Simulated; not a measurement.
## LiSnGeH, relaxation

input.yaml:

```yaml
crystal:
  lattice:
    - [2.017096, 3.493709, 0.0]
    - [-2.017096, 3.493709, 0.0]
    - [0.0, 0.0, 4.570252]
  atoms:
    - { symbol: H, position: [0.6667, 0.6666, 0.964] }
    - { symbol: Sn, position: [0.3333, 0.3334, 0.4465] }
    - { symbol: Ge, position: [0.6667, 0.6666, 0.6164] }
    - { symbol: Li, position: [0.0, 0.0, 0.0] }
  symmetry: { tolerance: 0.0003 }
kpoints:
  mp_grid: { grid: [8, 8, 6], shift: [0, 0, 0] }
magnetization:
  spin_polarized: false
scf:
  occupations: { method: fermi_dirac }
  lower_state_search: "off"
hamiltonian:
  pseudopotentials: { kind: paw }
  xc: pbe
basis:
  ecutwfc: 420
  fft_grid_basis: typed
relax:
  max_steps: 40
  cell: { p_target: 0.0 }
  f_tol: 0.03
output:
  forces: true
  stress: true
  eigenvalues: true
  bader: true
  populations: true
  elf: true
  write_potential: true
  volumetric_format: npy
  dos:
    e_range: [-12, 8]
    de: 0.05
    projected: { site_lists: { Ge: [Ge], H: [H], Li: [Li], Sn: [Sn] } }
checkpoint:
  read: saved_state
```

The command:

```bash
dft run input.yaml --threads 2 --pin off --max-ram 2560MiB --backend cpu --events-out ev --progress --plain --runs-dir out
```

Origin of the cell: a known structure type with other elements, at an estimated volume, so it need not be a known compound.

The smearing width isn't typed, so it takes its default of 0.1 eV.

The saved state is a converged single point of the same cell.

Steps («new basis» is an SCF on plane waves selected anew at the same cell):

```tsv
step	ΔF (meV/atom)	max force component (eV/Å)	P (GPa)	volume (Å³)	SCF iterations	step was
1	0.0	2.402	14.43	64.41	5	accepted
2	-184.5	0.174	2.92	71.94	7	accepted
3	-200.0	0.312	0.40	79.09	7	accepted
4	-202.7	0.111	-0.09	79.06	6	accepted
5	-202.8	0.033	0.00	78.93	3	accepted
6	-202.8	0.001	0.00	78.91	4	accepted
7	-205.1	0.003	0.13	78.91	9	new basis
8	-205.2	0.007	0.01	79.40	5	accepted
9	-205.2	0.005	-0.03	79.65	6	accepted
10	-205.2	0.005	-0.03	79.65	6	new basis
```

The starting structure.

Space group P3m1 (No. 156); the run's cell has a = 4.034 Å, b = 4.034 Å, c = 4.570 Å, α = 90.00°, β = 90.00°, γ = 60.00°. Shortest distances: Ge–H 1.59 Å, H–Li 2.33 Å, Ge–Sn 2.45 Å, Ge–Li 2.92 Å, Li–Sn 3.10 Å, H–Sn 3.21 Å.

After:

Space group P3m1 (No. 156); the run's cell has a = 4.247 Å, b = 4.247 Å, c = 5.099 Å, α = 90.00°, β = 90.00°, γ = 60.00°. Shortest distances: Ge–H 1.62 Å, H–Li 2.45 Å, Ge–Sn 2.70 Å, Ge–Li 2.92 Å, H–Sn 3.39 Å, Li–Sn 3.42 Å.

```
CELL_PARAMETERS angstrom
2.12358 3.67814 0.00000
-2.12358 3.67814 0.00000
0.00000 0.00000 5.09853
ATOMIC_POSITIONS crystal
H 0.66667 0.66667 0.97416
Sn 0.33333 0.33333 0.43191
Ge 0.66667 0.66667 0.65556
Li 0.00000 0.00000 0.96527
```

```
Free energy lowered by                                                                 : 205.2 meV/atom
Volume change                                                                          : 23.65 %
Final pressure                                                                         : -0.03 GPa
Relaxation steps listed                                                                : 10
Formation energy (elements under the same functional, gases as molecules, uncorrected) : -0.012 eV/atom
Gap on the mesh                                                                        : 0.36 eV
```

Caveats: the relaxation held the start's symmetry, so the end may be a saddle point.

It ran for 74 s on 2 threads of Intel(R) Xeon(R) Platinum 8375C CPU @ 2.90GHz (Ice Lake), on a shared host, peak memory 0.53 GiB, from a saved density.
